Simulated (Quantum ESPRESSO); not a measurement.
Crystal: TiTe.

```
CELL_PARAMETERS angstrom
4.86799 0.00000 0.00000
0.00000 4.86799 0.00000
0.00000 0.00000 6.06066
ATOMIC_POSITIONS crystal
Ti 0.00000 0.50000 0.00000
Ti 0.50000 0.00000 0.50000
Te 0.00000 0.00000 0.25000
Te 0.00000 0.00000 0.75000
```

The cell comes from a database or a generator and needn't be the stable form of this composition.

Base run:

| Property | Result |
| --- | --- |
| Program | Quantum ESPRESSO 7.5 |
| Functional | PW91 |
| Potentials or basis | unnamed-code NC SR PBE |
| Cutoff | 1156 eV |
| Density cutoff | 4626 eV |
| k mesh | 4 × 4 × 3 |
| Occupations | gaussian, width 0.05 eV |
| Spin | collinear spin, antiferromagnetic start |
| Starting moments | [2.0, -2.0, 0.0, 0.0] μB |
| Hubbard terms | Ti d U = 2 eV |

Its results: band gap on the k mesh none (metal or under the smearing width); pressure 2.3 GPa; net moment 0.00 μB per cell; site moments Ti +1.74, -1.74; Te -0.00 μB.

After a change of settings the same cell gave: band gap on the k mesh none (metal or under the smearing width); pressure 3.6 GPa; net moment 0.02 μB per cell; site moments Ti +1.75, -1.75; Te -0.00 μB. Which change was it?
A. functional from PW91 to RPBE
B. functional from PW91 to PBEsol
C. functional from PW91 to PBE

A.

RPBE binds less tightly than PW91, so the same cell stands under more pressure.

Caveats: the potentials were made for another functional, which shifts forces and pressure; the U is typed as a test and isn't derived for this compound.

Time and hardware: 5 timed runs behind this (inputs of 4 atoms) took 4.7 to 5.4 min of wall time each (median 5.3 min), on 2 MPI ranks of Arm Neoverse V2. For example: PBEsol+U single point, 5.2 min; RPBE+U single point, 5.3 min; PBE+U single point, 5.4 min; PW91+U single point, 5.4 min. Launch command of the longest: `OMP_NUM_THREADS=1 mpirun -n 2 pw.x -nk 2 -in pw.in > pw.out`. This isn't a like-for-like benchmark. The hosts were shared, so the times are rough.
